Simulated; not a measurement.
The elements of this relaxed trial crystal are hidden behind letters.

```
lattice vectors (Å)
   0.0000    3.9739    3.9739
   3.9739    0.0000    3.9739
   3.9739    3.9739    0.0000
fractional positions
X 0.0000 0.0000 0.0000
Z 0.7500 0.7500 0.7500
```

All numbers below come from DFT PBE, scalar-relativistic, plane waves, PAW. Settings of the last relaxation (2-atom cell): 420 eV, 6×6×6 k points, Gaussian smearing of 0.02 eV, no spin polarisation.

- Space group: F-43m (No. 216)
- Conventional cell: a = 7.948 Å
- Volume per atom: 62.75 Å³
- Density: 4.38 g/cm³
- Formation energy: −0.602 eV/atom
- Gap on the 6×6×6 mesh of the 2-atom cell: 2.71 eV

Energies are uncorrected and count from the elements' standard states at the same level.

Q: X is a p-block element of period 6 and Z is a p-block element of period 5. Which elements are they?

A: X = Tl, Z = I, so the formula is TlI, here in the zinc blende type. Density times volume gives a mean mass of 4.38 × 62.75/1.6605 = 165.5 u per atom, and this set has 165.6 u. Tl is surrounded by 4 I at 3.44 Å; around I lie 4 Tl at 3.44 Å. Other sets within the hints have nearly the same mass, so mass alone doesn't settle it; this one was computed.

Spin–orbit coupling, which can matter for I and Tl, is left out. Kohn–Sham gaps at this level usually fall short of measured ones. The missing spin–orbit coupling can work the other way here. A structure relaxed within its symmetry needn't be a true minimum. Another cell of TlI relaxed alike, in P-6m2, lies 50 meV/atom lower, so this cell isn't the stable form at this level.

Wall-clock times with 2 atoms in the input, where recorded: PBE single point, 1.6 s; PBE cell relaxation (3 runs), 9.2 to 17 s each. They ran on one thread of Arm Neoverse V1. Launch command: `dft run input.yaml --threads 1 --pin off --max-ram 2560MiB --backend cpu --events-out ev --progress --plain --runs-dir out`. Each time covers all that its run computed. The hosts were shared with other jobs. The program was a development build.
